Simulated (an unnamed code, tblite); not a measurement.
## A script for HgI₂ (GFN1-xTB)

These are simulated results from tblite 0.8.0, not measurements. The cell was built from a prototype and was relaxed with r2SCAN in plane waves (unnamed code). It may be hypothetical. It is a single sheet, repeated along a and b, with vacuum along c. All runs are without spin polarisation.

The sheet's in-plane cell has a = 4.197 Å, b = 4.197 Å (γ = 120.0°), and its outermost atoms lie 3.82 Å apart along the normal. Around Hg lie 6 I at 3.08 Å; around I lie 3 Hg at 3.08 Å.

tblite solves periodic systems at the zone centre alone, so the script builds a cluster of 3×3×1 conventional cells (27 atoms), which folds in a coarse mesh of k points.

The script, run.py:

```python
import json
from ase import Atoms
from ase.build import make_supercell
from ase.units import Bohr, GPa, Hartree
from tblite.interface import Calculator

atoms = Atoms(['Hg', 'I', 'I'],
              cell=[[4.19728978, 0.0, 0.0], [-2.09864489, 3.63495958, 0.0], [0.0, 0.0, 30.83363216]],
              scaled_positions=[[0.333333333, 0.666666667, 0.291889063], [0.666666667, 0.333333333, 0.353755971], [0.666666667, 0.333333333, 0.230022155]],
              pbc=True)
cluster = make_supercell(atoms, [[3, 0, 0], [0, 3, 0], [0, 0, 1]])
calc = Calculator('GFN1-xTB', cluster.numbers, cluster.positions / Bohr, lattice=cluster.cell[:] / Bohr, periodic=cluster.pbc)
calc.set('temperature', 0.02 / Hartree)
calc.set('max-iter', 150)
res = calc.singlepoint()
levels = res.get('orbital-energies') * Hartree
nv = round(res.get('orbital-occupations').sum() / 2)
cells = len(cluster) // len(atoms)
out = {'energy_per_cell': res.get('energy') * Hartree / cells, 'homo': levels[nv - 1], 'lumo': levels[nv],
       'stress': (-res.get('virial') * Hartree / cluster.get_volume() / GPa).tolist(), 'charges': res.get('charges')[:len(atoms)].tolist(), 'electrons': 2 * nv / cells}
json.dump(out, open('results.json', 'w'))
for key, value in out.items():
    print(key, value)
```

Command: `python run.py`.

Output:

```
------------------------------------------------------------
  cycle        total energy    energy error   density error
------------------------------------------------------------
      1     -80.13071205529  -8.0004773E+01   4.4363175E-01
      2     -80.30339724613  -1.7268519E-01   2.4998931E-01
      3     -80.30528105397  -1.8838078E-03   7.1483231E-02
      4     -80.30547864292  -1.9758895E-04   4.3955779E-04
      5     -80.30547870646  -6.3548399E-08   2.5948524E-04
      6     -80.30547870742  -9.5488417E-10   1.7682258E-06
------------------------------------------------------------

energy_per_cell -242.8025978865768
homo -11.062005015012941
lumo -7.079698400138628
stress [[0.07510523996445234, -3.1296621672867644e-05, -4.751545406865516e-16], [-3.1296621672826905e-05, 0.07506908949664802, -1.18418464863398e-15], [-4.835388154437763e-16, -1.134443050674965e-15, -0.31800094831971043]]
charges [0.02451174860025207, -0.012256451839466942, -0.012256451839325434]
electrons 16.0
```

The cycle table is in hartree for the whole cluster, and the lines after it are in eV (the energy for one cell). The printed stress is in GPa and positive in compression, and the pressure is its mean diagonal, here averaged over the vacuum too.

GFN1-xTB gives a gap of 3.98 eV. On the same cell, plane-wave PBE (unnamed code, 12×12×1 k points and the special points) gives a gap of 1.00 eV and r2SCAN a gap of 1.24 eV; on shared hosts these took about 62 and 150 core-seconds on the 3-atom cell. Spin-orbit coupling, left out in all these runs, can cut or reorder the gap by tenths of an eV, up to about 1 eV with Pb or Bi. xTB was fitted to molecules, so gaps, charges and pressures of solids can be far off, and the gap also depends on the size of the cluster.

xTB was fitted mostly to molecules, and a small cluster samples few k points, so gaps, pressures and kinks along a curve can be far from a solid's.

Spin-orbit coupling is left out; in compounds of Pb, Bi, Tl or Hg it can lower a gap by up to about 1 eV, split its edges or invert the bands.
